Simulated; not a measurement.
# In₂GaP₃: phonons across the zone

Method: DFT PBE, scalar-relativistic, plane waves, PAW. Settings: 420 eV plane-wave cutoff, Γ-centred 12×12×4 mesh, fixed occupations. No spin polarisation. Phonons by linear response, acoustic sum rule imposed.

The cell, relaxed at this level:
```xyz
6
Lattice="4.1082 0.0000 0.0000 -2.0541 3.5578 0.0000 0.0000 0.0000 10.0937" Properties=species:S:1:pos:R:3 pbc="T T T"
In    0.0000    0.0000   10.0251
In    2.0541    1.1859    3.4224
Ga    0.0000    2.3719    6.7203
P     0.0000    0.0000    7.4437
P     0.0000    2.3719    4.3382
P     2.0541    1.1859    0.8548
```

The cell was found from a structure generator's guess, not taken from experiment. The q mesh is coarse, so values between its points are rough.

Force constants from linear response on a 2×2×1 q mesh.

Path: Γ–M–K–Γ–A–L–H–A | L–M | H–K. Only the points of the 2×2×1 mesh were computed; the rest is interpolation, which is rough on so few points. On the mesh no mode is imaginary. Distance along the path (Å⁻¹), then the branches (cm⁻¹, negative for imaginary):
```
0.000  0 0 0 50 50 63 63 143 164 286 292 301 304 305 308 322 334 344
0.221  22 22 53 57 68 69 83 142 163 285 294 302 304 308 309 321 335 342
0.442  40 47 58 80 82 97 115 147 168 282 293 302 306 313 314 319 336 339
0.662  53 62 65 78 90 103 141 164 185 279 288 300 309 314 316 320 337 340
0.883  60 61 69 80 94 97 152 172 195 278 285 299 310 313 318 321 337 341
1.010  61 64 72 79 98 102 151 172 193 278 285 299 311 312 319 322 337 341
1.138  61 66 76 87 101 119 151 170 186 278 284 297 308 314 320 324 337 340
1.265  60 65 77 98 105 136 151 169 178 278 284 296 307 316 319 327 337 339
1.393  59 65 78 104 106 143 152 168 172 278 283 295 306 316 319 328 337 339
1.648  58 67 78 94 98 124 144 168 176 280 285 298 308 314 319 325 336 339
1.903  44 64 66 83 90 99 120 153 168 282 292 301 308 312 316 320 336 339
2.158  22 32 54 62 70 72 87 141 163 285 294 303 304 309 310 321 335 341
2.412  0 0 0 50 50 63 63 143 164 286 292 301 304 305 308 322 334 344
2.451  4 4 11 50 50 63 63 141 166 286 286 301 301 308 308 322 329 353
2.529  13 13 33 47 47 65 65 130 173 286 286 301 301 308 308 322 330 353
2.607  21 21 42 42 55 66 66 114 178 286 286 301 301 308 308 321 330 353
2.685  28 28 36 36 67 67 75 97 181 286 286 301 301 308 308 321 330 353
2.834  33 35 37 40 68 72 83 92 181 286 287 301 302 307 308 322 330 351
3.055  41 46 48 56 76 95 110 114 177 284 289 304 304 311 311 323 331 344
3.276  51 53 57 61 86 111 140 151 178 280 287 302 308 315 318 320 334 340
3.496  49 58 61 78 93 105 157 172 187 278 284 300 310 315 318 323 337 338
3.670  48 62 63 82 95 102 159 174 189 278 284 299 311 315 318 324 337 338
3.798  48 69 73 84 97 110 157 173 185 278 283 298 312 314 321 323 336 338
3.925  53 71 83 92 97 126 155 171 179 278 283 296 311 316 322 324 336 337
4.053  60 70 84 98 100 138 153 169 173 278 283 296 310 318 322 325 335 336
4.244  58 66 87 96 98 134 153 168 175 278 283 296 310 317 322 325 335 337
4.499  50 54 77 79 100 112 143 155 176 281 285 300 312 315 319 320 334 338
4.754  42 49 55 59 81 100 116 120 176 283 289 303 306 312 313 322 332 342
5.009  33 36 38 42 68 73 84 93 181 286 288 301 303 307 308 322 330 351
5.136  48 60 61 82 94 101 159 175 189 278 284 300 311 315 318 324 337 338
5.214  52 60 61 81 94 102 158 174 190 278 284 300 311 314 318 323 337 339
5.292  60 60 61 78 94 102 155 173 193 278 284 300 310 314 318 323 337 340
5.370  60 61 68 78 94 100 153 172 194 278 285 300 310 313 318 322 337 341
5.447  60 61 69 80 94 97 152 172 195 278 285 299 310 313 318 321 337 341
5.486  61 69 83 100 101 140 153 169 172 277 283 295 309 318 322 325 335 336
5.564  61 68 81 101 102 141 153 169 172 277 283 295 308 318 321 326 336 337
5.642  60 66 79 102 104 142 152 168 172 277 283 295 307 317 320 327 336 338
5.720  59 66 78 104 106 143 152 168 172 278 283 295 306 316 319 328 337 339
```

Time and hardware: the PBE phonon run behind this took 18 min of wall time on 4 threads of Arm Neoverse V1, with a peak memory of 3.9 GiB. Command: `dft run input.yaml --threads 4 --pin off --max-ram 8192MiB --backend cpu --events-out ev --progress --plain --runs-dir out`. The host was shared with other jobs. The program was a development build.
